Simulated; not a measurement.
input.yaml

```yaml
crystal:
  lattice:
    - [0.0, 2.862326971, 2.862326971]
    - [2.862326971, 0.0, 2.862326971]
    - [2.862326971, 2.862326971, 0.0]
  atoms:
    - { symbol: Re, position: [0.125, 0.125, 0.125] }
    - { symbol: Re, position: [0.875, 0.875, 0.875] }
hamiltonian:
  xc: blyp
  pseudopotentials:
    kind: paw
    paw:
      Re: "pseudopotentials/Re.paw"
basis:
  ecutwfc: 420
  fft_grid_basis: typed
kpoints:
  mp_grid: { grid: [16, 16, 16], shift: [0, 0, 0] }
magnetization:
  spin_polarized: false
scf:
  occupations: { method: fermi_dirac, width: 0.1 }
output:
  write_density: true
  write_potential: true
  elf: true
  volumetric_format: npy
```

Output

```
Engine: dft, x86_64-unknown-linux-gnu
Pseudopotentials: kind: paw
Pseudopotential: Re, paw, valence charge 15, recommended cutoff 420 eV (normal) 
Functional definition: BLYP
  parameter beta = 0.0042
  parameter a = 0.04918
  parameter b = 0.132
  parameter c = 0.2533
  parameter d = 0.349
  exchange = b88_x(beta = beta)
  correlation = lyp_c(a = a, b = b, c = c, d = d)
Crystal: 2 atoms, lattice volume = 46.902 Å³
Basis set: ecut = 420 eV, 941 PW (Γ), exchange–correlation on 60×60×60 points (8 copies of the dense FFT grid, shifted against one another)
Bands: 19, of which v1, the nominal top of the filled ones, is band 15 counted from 1 (14 counted from 0)
Symmetry: 48 space group operations
Space group: Fd-3m (ITA 227), of the structure as read, at distance tolerance 3.6e-5 Å
k-points: 145 of 4096
Non-local potential: Re, projectors of the file, l = 0: 3, l = 1: 2, l = 2: 2, l = 3: 1
PAW form: soft (Blöchl's): semilocal exchange-correlation on the pseudo side does not see the compensation charge
PAW frozen core: Re, regenerated for the run's functional, and the local potential with it (the file was generated under x = pbe(κ = 0.804, μ = 0.2195149727645171), c = pbe(β = 0.06672455060314922))
PAW one-centre angular grid: Re, 590 points (default); XC on 64 Gauss nodes
Initial density: superposition of atomic densities (neutral atoms: chi_scale 0, normalization atom), corrected by the library's trained network
Initial wavefunctions: pseudopotential atomic-orbital guess
Functional: x = b88, c = lyp
SCF iter   1: F=—  HF=-21783.077930 eV  |F-HF|=—  |Δ(HF+E_count)|=         —  Δρ=7.47e-3  dr2=3.22e-2  ethr=1.77e-3  ⟨swp⟩=5.0  Hψ=11431  notcnv=0
SCF iter   2: F=—  HF=-21783.074929 eV  |F-HF|=—  |Δ(HF+E_count)|=   3.00e-3  Δρ=4.46e-3  dr2=1.17e-2  ethr=1.07e-4  ⟨swp⟩=1.0  Hψ=3926  notcnv=0
SCF iter   3: F=—  HF=-21783.073329 eV  |F-HF|=—  |Δ(HF+E_count)|=   1.60e-3  Δρ=7.74e-4  dr2=3.03e-4  ethr=3.89e-5  ⟨swp⟩=2.0  Hψ=3784  notcnv=0
SCF iter   4: F=—  HF=-21783.073410 eV  |F-HF|=—  |Δ(HF+E_count)|=   8.11e-5  Δρ=1.79e-4  dr2=2.22e-5  ethr=1.01e-6  ⟨swp⟩=2.2  Hψ=3771  notcnv=0
SCF iter   5: F=—  HF=-21783.073423 eV  |F-HF|=—  |Δ(HF+E_count)|=   1.25e-5  Δρ=6.05e-5  dr2=1.85e-6  ethr=7.40e-8  ⟨swp⟩=2.0  Hψ=3757  notcnv=0
SCF iter   6: F=-21783.073425 eV  HF=-21783.073425 eV  |F-HF|=1.43e-7  |Δ(HF+E_count)|=   1.78e-6  Δρ=1.35e-5  dr2=6.34e-8  ethr=3.33e-10  ⟨swp⟩=1.1  Hψ=7200  notcnv=0
SCF 1 converged in 6 iterations: F = -21783.073425 eV  dr2 = 6.34e-8
SCF converged after 6 iterations
Free energy (F): -21783.073425 eV
Harris-Foulkes:  -21783.073425 eV  (|F-HF|=1.43e-7)
Internal energy: -21783.022847 eV  (E = F + TS)
E sigma→0 (E₀):  -21783.048136 eV
Entropy (-TS):   -0.050578 eV (-25.289 meV/atom)
Fermi energy:    13.763770 eV
--- Per-component energies (eV) ---
  E_band       = -433.690450
  E_kinetic    = 1074.666615
  E_local      = -2749.876887  (includes V_loc(G=0)·N_el)
  E_nonlocal   = 104.960821
  E_hartree    = 1007.981024
  E_xc         = -794.001474
  E_vxc        = -589.964904  (∫ρ·V_xc dr)
  E_paw        = -17378.378757  (= ΣΔE_a)
  E_vpaw       = -289.437429  (= ΣTr[D̂ρ^β])
  E_aug_tail   = -0.000148  (compensation charges beyond the density's cutoff)
  E_ewald      = -3048.707599
  E_core_change = 0.333557  (= ΣΔE_core)
  E_smearing   = -0.050578  (= −TS)
  E_closure    = 0.000000  (closes the sum)
  Σ components = -21783.073425   (vs F -21783.073425, Δ=0.00e0)
--- Band table (eV; the first three rows and the last of 145) ---
  k-point 0: bands = ["-65.7614", "-65.4825", "-27.9642", "-27.9642", "-27.9642", "-27.1304", "-27.1304", "-27.1304", "7.1986", "10.9193", "10.9193", "11.5954", "11.5954", "11.5954", "14.3375", "14.3375", "14.3375", "17.5761", "17.5761"]
  k-point 1: bands = ["-65.7594", "-65.4845", "-27.9679", "-27.9679", "-27.9633", "-27.1316", "-27.1264", "-27.1264", "7.2671", "10.8766", "10.8766", "11.5841", "11.6679", "11.6679", "14.2491", "14.3262", "14.3262", "17.5677", "17.5677"]
  k-point 2: bands = ["-65.7536", "-65.4904", "-27.9783", "-27.9783", "-27.9609", "-27.1349", "-27.1154", "-27.1154", "7.4682", "10.7989", "10.7989", "11.5530", "11.8218", "11.8218", "14.0086", "14.3077", "14.3077", "17.5394", "17.5394"]
  k-point 144: bands = ["-65.6228", "-65.6228", "-28.1433", "-28.1433", "-27.5528", "-27.5528", "-26.9441", "-26.9441", "10.1504", "10.1504", "11.2064", "11.2064", "12.9672", "12.9672", "12.9729", "12.9729", "17.3769", "17.3769", "17.6524"]
```

Command:

```sh
dft run input.yaml --threads 2 --pin off --max-ram 5120MiB --backend cpu --events-out ev --progress --plain --runs-dir out
```

On 2 threads of Intel(R) Xeon(R) 6975P-C (Granite Rapids) (shared host) this took about 1.9 s of wall time and 3.5 s of CPU time.
